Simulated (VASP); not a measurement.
# Si4HO8 (a cell with a defect) in VASP: settings compared

The runs below take Si4HO8 (a cell with a defect) through single point, with PBE+D3(BJ), r2SCAN.

All numbers are computed with VASP 6.6.1; they aren't measurements. Logs are shortened: lines on timing, memory, paths and dates and some standing lists are left out, and cuts for length are marked.

## Step 1: Starting point

The cell holds a defect, 26 atoms: a = 7.400 Å, b = 7.400 Å, c = 7.400 Å, α = 90.00°, β = 90.00°, γ = 90.00°.

The cell was built by a generator and needn't be a form met in nature.

## Step 2: Single point, PBE+D3(BJ)

INCAR reads:

```
SYSTEM = Si4HO8
PREC = Accurate
ENCUT = 450
EDIFF = 1E-7
ISMEAR = 0
SIGMA = 0.02
LREAL = .False.
LASPH = .True.
NELM = 60
ALGO = Normal
ISIF = 2
LWAVE = .False.
LCHARG = .False.
GGA = PE
IVDW = 12
NBANDS = 84
```

KPOINTS reads:

```
regular mesh
0
Gamma
  2 2 2
  0 0 0
```

POSCAR reads:

```
Si4HO8
1.0
    7.4000000000      0.0000000000      0.0000000000
    0.0000000000      7.4000000000      0.0000000000
    0.0000000000      0.0000000000      7.4000000000
Si O H
8 16 2
Direct
    0.0000000000      0.0000000000      0.0000000000
    0.0000000000      0.5000000000      0.5000000000
    0.5000000000      0.5000000000      0.0000000000
    0.5000000000      0.0000000000      0.5000000000
    0.7500000000      0.2500000000      0.7500000000
    0.2500000000      0.2500000000      0.2500000000
    0.2500000000      0.7500000000      0.7500000000
    0.7500000000      0.7500000000      0.2500000000
    0.1250000000      0.1250000000      0.1250000000
    0.8750000000      0.3750000000      0.6250000000
    0.3750000000      0.6250000000      0.8750000000
    0.6250000000      0.8750000000      0.3750000000
    0.3750000000      0.8750000000      0.6250000000
    0.8750000000      0.6250000000      0.3750000000
    0.6250000000      0.3750000000      0.8750000000
    0.1250000000      0.6250000000      0.6250000000
    0.8750000000      0.8750000000      0.1250000000
    0.3750000000      0.1250000000      0.3750000000
    0.3750000000      0.3750000000      0.1250000000
    0.8750000000      0.1250000000      0.8750000000
    0.6250000000      0.1250000000      0.6250000000
    0.1250000000      0.8750000000      0.8750000000
    0.1250000000      0.3750000000      0.3750000000
    0.6250000000      0.6250000000      0.1250000000
    0.4527027000      0.5000000000      0.5000000000
    0.5472973000      0.5000000000      0.5000000000
```

Potentials or basis: VASP PAW PBE potentials, release 64 (Si, O, H).

Command:

```
cat potpaw_PBE.64/Si/POTCAR potpaw_PBE.64/O/POTCAR potpaw_PBE.64/H/POTCAR > POTCAR
mpirun -np 1 vasp_std > vasp.out
```

OUTCAR:

```text
SYSTEM = Si4HO8
   PREC = Accurate
   ENCUT = 450
   EDIFF = 1E-7
   ISMEAR = 0
   LREAL = .False.
   LASPH = .True.
   NELM = 60
   ISIF = 2
   GGA = PE
   IVDW = 12
 IVDW          = 12

 ion  position               nearest neighbor table
   1  0.000  0.000  0.000-   9 1.60  17 1.60  20 1.60  22 1.60
   2  0.000  0.500  0.500-  10 1.60  14 1.60  16 1.60  23 1.60
   3  0.500  0.500  0.000-  11 1.60  15 1.60  19 1.60  24 1.60
   4  0.500  0.000  0.500-  12 1.60  13 1.60  18 1.60  21 1.60
   5  0.750  0.250  0.750-  10 1.60  15 1.60  20 1.60  21 1.60
   6  0.250  0.250  0.250-   9 1.60  18 1.60  19 1.60  23 1.60
   7  0.250  0.750  0.750-  11 1.60  13 1.60  16 1.60  22 1.60
   8  0.750  0.750  0.250-  12 1.60  14 1.60  17 1.60  24 1.60
   9  0.125  0.125  0.125-   1 1.60   6 1.60
  10  0.875  0.375  0.625-   2 1.60   5 1.60
  11  0.375  0.625  0.875-   3 1.60   7 1.60
  12  0.625  0.875  0.375-   4 1.60   8 1.60
  13  0.375  0.875  0.625-   4 1.60   7 1.60
  14  0.875  0.625  0.375-   2 1.60   8 1.60
[... 8 lines left out ...]
  23  0.125  0.375  0.375-   2 1.60   6 1.60
  24  0.625  0.625  0.125-   3 1.60   8 1.60
  25  0.453  0.500  0.500-  26 0.70
  26  0.547  0.500  0.500-  25 0.70

  LATTYP: Found a simple cubic cell.
 ALAT       =     7.4000000000

  Lattice vectors:

 A1 = (   7.4000000000,   0.0000000000,   0.0000000000)
 A2 = (   0.0000000000,   7.4000000000,   0.0000000000)
 A3 = (   0.0000000000,   0.0000000000,   7.4000000000)

Analysis of symmetry for initial positions (statically):
=====================================================================
 Subroutine PRICEL returns:
 Original cell was already a primitive cell.

 Routine SETGRP: Setting up the symmetry group for a
 simple cubic supercell.

 Subroutine GETGRP returns: Found  8 space group operations
 (whereof  8 operations were pure point group operations)
 out of a pool of 48 trial point group operations.

The static configuration has the point symmetry D_2d.

Analysis of symmetry for dynamics (positions and initial velocities):
=====================================================================
 Subroutine PRICEL returns:
 Original cell was already a primitive cell.

 Routine SETGRP: Setting up the symmetry group for a
 simple cubic supercell.

 Subroutine GETGRP returns: Found  8 space group operations
 (whereof  8 operations were pure point group operations)
 out of a pool of 48 trial point group operations.

The dynamic configuration has the point symmetry D_2d.

 Subroutine INISYM returns: Found  8 space group operations
 (whereof  8 operations are pure point group operations),
 and found     1 'primitive' translations
[... 132 lines left out ...]
   POTIM  = 0.5000    time-step for ionic-motion
   TEBEG  =    0.0;   TEEND  =   0.0 temperature during run
   PSTRESS=    0.0 pullay stress
   NELECT =     130.0000    total number of electrons
   NUPDOWN=      -1.0000    fix difference up-down
   EMIN   =  10.00;   EMAX   =-10.00  energy-range for DOS
   EFERMI =   0.00;   METHOD = LEGACY
   ISMEAR =     0;   SIGMA  =   0.02  broadening in eV -4-tet -1-fermi 0-gaus
   EFERMI_NEDOS =   21; number of points for ismear=-14 and -15
   IALGO  =     38    algorithm
   IMIX   =      4    mixing-type and parameters
     AMIX     =   0.40;   BMIX     =  1.00
     AMIX_MAG =   1.60;   BMIX_MAG =  1.00
  volume/ion in A,a.u.               =      15.59       105.18
  Fermi-wavevector in a.u.,A,eV,Ry     =   1.120704  2.117823 17.088609  1.255977
  Thomas-Fermi vector in A             =   2.257352
   LORBIT       =      0    0 simple, 1 ext, 2 COOP (PROOUT), +10 PAW based schemes
   GGA     = PE    functional components
   LHFCALC =     F    Hartree Fock is set to
   AEXX    =    0.0000 exact exchange contribution
   IVDW    =    12    specifies the selected vdW correction
   LEPSILON=     F    determine dielectric tensor
   LRPA    =     F    only Hartree local field effects (RPA)
 non-spin polarized calculation
 Gauss-broadening in eV      SIGMA  =   0.02
  energy-cutoff  :      450.00
  volume of cell :      405.22
 maximum number of plane-waves:      8836
 NGX is ok and might be reduce to    54
   NGX = 25   NGY = 25   NGZ = 25

 number of electron     129.9999971 magnetization

 Free energy of the ion-electron system (eV)
  ---------------------------------------------------
  ext. energy  EPLUGINS =         0.00000000
  ---------------------------------------------------
  free energy    TOTEN  =      -196.24029742 eV

  energy without entropy =     -196.24029742  energy(sigma->0) =     -196.24029742

 E-fermi :  -0.5847     XC(G=0):  -7.6445

 val. band max:       -0.7499942012   @ k =   0.5000   0.5000   0.5000
 cond. band min:       4.9314824840   @ k =   0.0000   0.0000   0.0000
 fundamental gap:      5.6814766853
 Fermi energy:        -0.5847219015

 k-point     1 :       0.0000    0.0000    0.0000
  band No.  band energies     occupation
      1     -20.2271      2.00000
      2     -19.3911      2.00000
      3     -19.3674      2.00000
      4     -19.3668      2.00000
      5     -19.3668      2.00000
      6     -19.3590      2.00000
[... 469 lines left out ...]
     76       7.7904      0.00000
     77       9.0554      0.00000
 [bands above 77 left out]

------------------------ aborting loop because EDIFF is reached ----------------------------------------

 Edisp (eV)   -2.57492

 E8    (eV) :    -0.8380

  FORCE on cell =-STRESS in cart. coord.  units (eV):
  Direction    XX          YY          ZZ          XY          YZ          ZX
  --------------------------------------------------------------------------------------
  -------------------------------------------------------------------------------------
  Total       6.53815     5.30114     5.30114     0.00000     0.00000    -0.00000
  in kB      25.85056    20.95967    20.95967     0.00000     0.00000    -0.00000
  external pressure =       22.59 kB  Pullay stress =        0.00 kB

 VOLUME and BASIS-vectors are now :
 -----------------------------------------------------------------------------
  energy-cutoff  :      450.00
  volume of cell :      405.22
      direct lattice vectors                 reciprocal lattice vectors
     7.400000000  0.000000000  0.000000000     0.135135135  0.000000000  0.000000000
     0.000000000  7.400000000  0.000000000     0.000000000  0.135135135  0.000000000
     0.000000000  0.000000000  7.400000000     0.000000000  0.000000000  0.135135135

 POSITION                                       TOTAL-FORCE (eV/Angst)
 -----------------------------------------------------------------------------------
      0.00000      0.00000      0.00000        -0.000000     -0.000000      0.000000
      0.00000      3.70000      3.70000        -0.000000     -0.000000      0.000000
      3.70000      3.70000      0.00000        -0.000000     -0.000000      0.000000
      3.70000      0.00000      3.70000        -0.000000     -0.000000      0.000000
      5.55000      1.85000      5.55000        -0.061161     -0.037709      0.037709
      1.85000      1.85000      1.85000         0.061161     -0.037709     -0.037709
[... 18 lines left out ...]
      3.35000      3.70000      3.70000        -1.933946     -0.000000      0.000000
      4.05000      3.70000      3.70000         1.933946     -0.000000      0.000000
 -----------------------------------------------------------------------------------
    total drift:                                0.000000     -0.000000     -0.000000

  FREE ENERGIE OF THE ION-ELECTRON SYSTEM (eV)
  ---------------------------------------------------
  free  energy   TOTEN  =      -198.8152126402 eV

  energy  without entropy=     -198.8152126402  energy(sigma->0) =     -198.81521264
```

stdout:

```text
POSCAR found type information on POSCAR SiO H
 POSCAR found :  3 types and      26 ions
 scaLAPACK will be used
 -----------------------------------------------------------------------------
|                                                                             |
|                                                                             |
|     You have a (more or less) 'large supercell' and for larger cells it     |
|     might be more efficient to use real-space projection operators.         |
|     Therefore, try LREAL= Auto in the INCAR file.                           |
|     Mind: For very accurate calculation, you might also keep the            |
|     reciprocal projection scheme (i.e. LREAL=.FALSE.).                      |
|                                                                             |
 -----------------------------------------------------------------------------

 LDA part: xc-table for (Slater+PW92), standard interpolation
 POSCAR, INCAR and KPOINTS ok, starting setup
 FFT: planning ... GRIDC
 FFT: planning ... GRID_SOFT
 FFT: planning ... GRID
 WAVECAR not read
 entering main loop
```

It took 4.2 min on 1 thread of Intel Xeon 6975P-C (Granite Rapids), shared host; peak memory 0.42 GiB.

Results:

```
Free energy                : -198.8152 eV
Largest force              : 1.934 eV/Å
Band gap on the k mesh     : 5.68 eV, indirect (least direct gap 5.70 eV)
Dispersion energy per atom : -0.099 eV
```

Forces on the atoms (eV/Å):
```
Si   0.000  0.000  0.000
Si   0.000  0.000  0.000
Si   0.000  0.000  0.000
Si   0.000  0.000  0.000
Si  -0.061 -0.038  0.038
Si   0.061 -0.038 -0.038
Si   0.061  0.038  0.038
Si  -0.061  0.038 -0.038
O   -0.007  0.004  0.004
O    0.027  0.020 -0.020
O   -0.026  0.012  0.026
O    0.026  0.026 -0.012
O   -0.026  0.026  0.012
O    0.027 -0.020  0.020
O    0.026 -0.012  0.026
O   -0.027 -0.020 -0.020
O    0.007 -0.004  0.004
O   -0.026 -0.026 -0.012
O   -0.026 -0.012 -0.026
O    0.007  0.004 -0.004
O    0.026 -0.026  0.012
O   -0.007 -0.004 -0.004
O   -0.027  0.020  0.020
O    0.026  0.012 -0.026
H   -1.934  0.000  0.000
H    1.934  0.000  0.000
```

Caveat: the k mesh is coarse (spacing up to 0.42 Å⁻¹), so the values aren't converged; the cutoff is under 1.25 times the usual one of these potentials, so pressure, stress and relaxed cells hold a basis-set (Pulay) error.

## Step 3: Single point, r2SCAN

Changes to INCAR since step 2:

```diff
@@ -13,4 +13,4 @@
 LCHARG = .False.
-GGA = PE
-IVDW = 12
+METAGGA = R2SCAN
+LMIXTAU = .True.
 NBANDS = 84
```

KPOINTS is that of step 2.

POSCAR is that of step 2.

Potentials or basis: VASP PAW PBE potentials, release 64 (Si, O, H).

Command:

```
cat potpaw_PBE.64/Si/POTCAR potpaw_PBE.64/O/POTCAR potpaw_PBE.64/H/POTCAR > POTCAR
mpirun -np 1 vasp_std > vasp.out
```

Wall time 14 min (1 thread of Intel Xeon 6975P-C (Granite Rapids), shared host); peak memory 0.44 GiB.

It converged, with:

* Free energy: -244.9665 eV
* Largest force: 1.732 eV/Å
* Band gap on the k mesh: 6.27 eV, indirect (least direct gap 6.29 eV)

Forces on the atoms (eV/Å):
```
Si   0.000  0.000  0.000
Si   0.000  0.000  0.000
Si   0.000  0.000  0.000
Si   0.000  0.000  0.000
Si  -0.064 -0.038  0.038
Si   0.064 -0.038 -0.038
Si   0.064  0.038  0.038
Si  -0.064  0.038 -0.038
O   -0.007  0.005  0.005
O    0.022  0.024 -0.024
O   -0.025  0.011  0.022
O    0.025  0.022 -0.011
O   -0.025  0.022  0.011
O    0.022 -0.024  0.024
O    0.025 -0.011  0.022
O   -0.022 -0.024 -0.024
O    0.007 -0.005  0.005
O   -0.025 -0.022 -0.011
O   -0.025 -0.011 -0.022
O    0.007  0.005 -0.005
O    0.025 -0.022  0.011
O   -0.007 -0.005 -0.005
O   -0.022  0.024  0.024
O    0.025  0.011 -0.022
H   -1.732  0.000  0.000
H    1.732  0.000  0.000
```

Levels at points of the mesh, in eV from the valence-band top:
```
           k point  band 62  band 63  band 64  band 65  band 66  band 67  band 68  band 69
(0.00, 0.00, 0.00)    -0.68    -0.02    -0.02    -0.02     6.27     8.56     8.82     8.82
(0.50, 0.00, 0.00)    -0.41    -0.41    -0.37    -0.37     6.92     7.41     9.13     9.16
(0.00, 0.50, 0.00)    -0.40    -0.40    -0.38    -0.38     7.01     7.41     8.89     9.15
(0.50, 0.50, 0.00)    -0.27    -0.27    -0.25    -0.25     7.64     7.82     7.88     8.45
(0.00, 0.50, 0.50)    -0.28    -0.28    -0.25    -0.24     7.81     7.81     7.89     8.44
(0.50, 0.50, 0.50)    -0.02    -0.02    -0.01     0.00     8.03     8.35     8.35     8.50
```

Caveat: the k mesh is coarse (spacing up to 0.42 Å⁻¹), so the values aren't converged; the cutoff is under 1.25 times the usual one of these potentials, so pressure, stress and relaxed cells hold a basis-set (Pulay) error; the PAW data sets were made with another functional, which shifts forces and pressure a little. r2SCAN opens gaps a little over a GGA but as a rule still falls short of measured ones.
